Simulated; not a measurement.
Single point with PBE, no spin polarisation. Cutoff 420 eV, PAW datasets, 7×7×4 Γ-centred k mesh, fermi-dirac filling (width 0.1 eV).

Computed maps in the lattice plane spanned by a (left to right, 4.16 Å, 13 points from zero) and c (bottom to top, 6.62 Å, 20 points from zero), 90° apart, at height 0.716 along b. The fields are smooth PAW ones with compensation charges, not the true ones near nuclei.

Valence density. Digits on a logarithmic scale: 0 up to 0.03 e/Å³, each further digit a factor of 1.6, 9 from 1.3 e/Å³ up:
```
2246776532222
2368999642111
2479999752000
1469999742000
1357998641000
0245666420000
0023443210000
0001121100000
2100000012333
4320000134555
6531001346787
8642002468999
9753112469999
9753112469999
8642002467999
6531001356777
5420000235566
3210000123444
2211111112333
2223444322222
```

ELF. Ten even steps from '0' (0.00) to '9' (0.89):
```
0158999610000
0389889850000
0588317961000
1588427862000
1468888751000
0246777520000
0014554200000
0000121000011
5100000003677
9830000279999
9983001799999
9996003999978
9997004999624
8996004898513
7874003788645
6652001466666
4320000134444
2100000001222
0000110000111
0014775100011
```

Problem. The cell is HgC2Se2N2. Which atoms lie within 0.2 Å of this plane, and where (fractions of a and c)?

Solution. N at (0.36, 0.84), Se at (0.87, 0.32). The whole cell:
```
CELL_PARAMETERS angstrom
0.00000 4.15825 0.00000
5.59542 -2.07912 0.00000
0.60920 0.00000 -6.59198
ATOMIC_POSITIONS crystal
C 0.25970 0.51940 0.77390
C 0.74030 0.48060 0.22610
Hg 0.00000 0.00000 0.00000
N 0.35800 0.71600 0.83620
N 0.64200 0.28400 0.16380
Se 0.12690 0.25380 0.67780
Se 0.87310 0.74620 0.32220
```

Origin: a known structure type with other elements, at an estimated volume, so it need not be a known compound. Caveats: atoms or cell far from equilibrium.

Cost: the run behind this (7 atoms in its input) took 2.3 min on one thread (processor not recorded). The program was a development build.
